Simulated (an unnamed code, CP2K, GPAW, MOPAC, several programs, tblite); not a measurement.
**AlInAs2 (ordering on zincblende) from semi-empirical methods to plane-wave DFT**

AlInAs2 as one 4-atom ordering (P-4m2) on the zincblende lattice, relaxed with r2SCAN in the unnamed code, was computed with several methods. The symmetry is P-4m2 (No. 115, tetragonal); conventional cell a = 4.161 Å, c = 5.889 Å, 25.49 Å³ an atom. Around Al lie 4 As at 2.48 Å; around As lie 2 Al at 2.48 Å and 2 In at 2.62 Å; around In lie 4 As at 2.62 Å. (Calculated; spin-unpolarised; the phase may be known or hypothetical.)

```xyz
4
Lattice="4.1608 0.0000 0.0000 0.0000 4.1608 0.0000 0.0000 0.0000 5.8893" Properties=species:S:1:pos:R:3 pbc="T T T"
Al    0.0000    0.0000    0.0000
As    0.0000    2.0804    1.3459
In    2.0804    2.0804    2.9447
As    2.0804    0.0000    4.5434
```

Gaps and times are for a single point on this cell; volume and bulk modulus come from each method's own relaxation or energy curve at fixed shape, which is too stiff where a cell has free coordinates or axes. Times are rough, from shared hosts (Arm Neoverse V1), and each method has its own mesh and cell size. A double dagger marks a value from a curve with shape and coordinates held. PM6 (MOPAC): levels, charges or heat of formation failed a check of plausibility, so no values are given. PM6 (MOPAC), PM7 (MOPAC), GFN2-xTB (tblite) treat a cluster of cells at its zone centre, which samples few k points: where these miss a band edge, the gap comes out too large for that reason alone. Gaps from k meshes are read at a limited set of points (mesh, symmetry points, PBE's band edges), so each method's own least gap may be somewhat smaller. xTB and the PM methods were fitted mostly to molecules, and can miss a solid's gap by electronvolts. Minimal bases can be far off for gaps. GLLB-SC's gap includes the derivative discontinuity. d marks a direct gap, i an indirect one (no mark: not told apart), a dash a value that wasn't computed or didn't pass its checks.

```json
{"method": "light PBE (260 eV and a coarse mesh)", "kind": "light plane-wave", "gap (eV)": "0.60 d", "own volume (Å³/atom)": "–", "bulk modulus (GPa)": "–", "atoms computed": "4", "processor time": "1.5 s"}
{"method": "GFN2-xTB (tblite)", "kind": "tight binding", "gap (eV)": "0.65", "own volume (Å³/atom)": "27.45‡", "bulk modulus (GPa)": "44‡", "atoms computed": "32", "processor time": "–"}
{"method": "PM6 (MOPAC)", "kind": "semi-empirical", "gap (eV)": "–", "own volume (Å³/atom)": "–", "bulk modulus (GPa)": "–", "atoms computed": "32", "processor time": "–"}
{"method": "PM7 (MOPAC)", "kind": "semi-empirical", "gap (eV)": "5.46", "own volume (Å³/atom)": "24.62‡", "bulk modulus (GPa)": "109‡", "atoms computed": "32", "processor time": "–"}
{"method": "PBE/SZV (CP2K)", "kind": "small basis", "gap (eV)": "0.90 d", "own volume (Å³/atom)": "27.48‡", "bulk modulus (GPa)": "58‡", "atoms computed": "4", "processor time": "–"}
{"method": "PBE/single zeta (GPAW)", "kind": "small basis", "gap (eV)": "0.54 d", "own volume (Å³/atom)": "–", "bulk modulus (GPa)": "–", "atoms computed": "4", "processor time": "–"}
{"method": "PBE", "kind": "semilocal", "gap (eV)": "0.68 d", "own volume (Å³/atom)": "26.28", "bulk modulus (GPa)": "58‡", "atoms computed": "4", "processor time": "11 s"}
{"method": "PBE/DZVP (CP2K)", "kind": "small basis", "gap (eV)": "0.69 d", "own volume (Å³/atom)": "26.58‡", "bulk modulus (GPa)": "57‡", "atoms computed": "4", "processor time": "–"}
{"method": "GLLB-SC (GPAW)", "kind": "model potential", "gap (eV)": "1.48", "own volume (Å³/atom)": "–", "bulk modulus (GPa)": "–", "atoms computed": "4", "processor time": "–"}
{"method": "r2SCAN", "kind": "semilocal", "gap (eV)": "1.20 d", "own volume (Å³/atom)": "25.49", "bulk modulus (GPa)": "67‡", "atoms computed": "4", "processor time": "24 s"}
```

Against r2SCAN (1.20 eV) and with closed or daggered gaps left aside, the nearest gap at the points sampled is that of GLLB-SC (GPAW) (+0.28 eV) and the farthest that of PM7 (MOPAC) (+4.26 eV). r2SCAN is only a yardstick of convenience: semilocal gaps usually lie below measured ones, which GLLB-SC and hybrids aim to mend.

Volumes against r2SCAN's: PBE +3.1 %.

Runs without a result: GFN1-xTB (tblite) (single point).

No spin-orbit coupling is included; it can move band edges with weight on the heavy atoms by tenths of an eV.
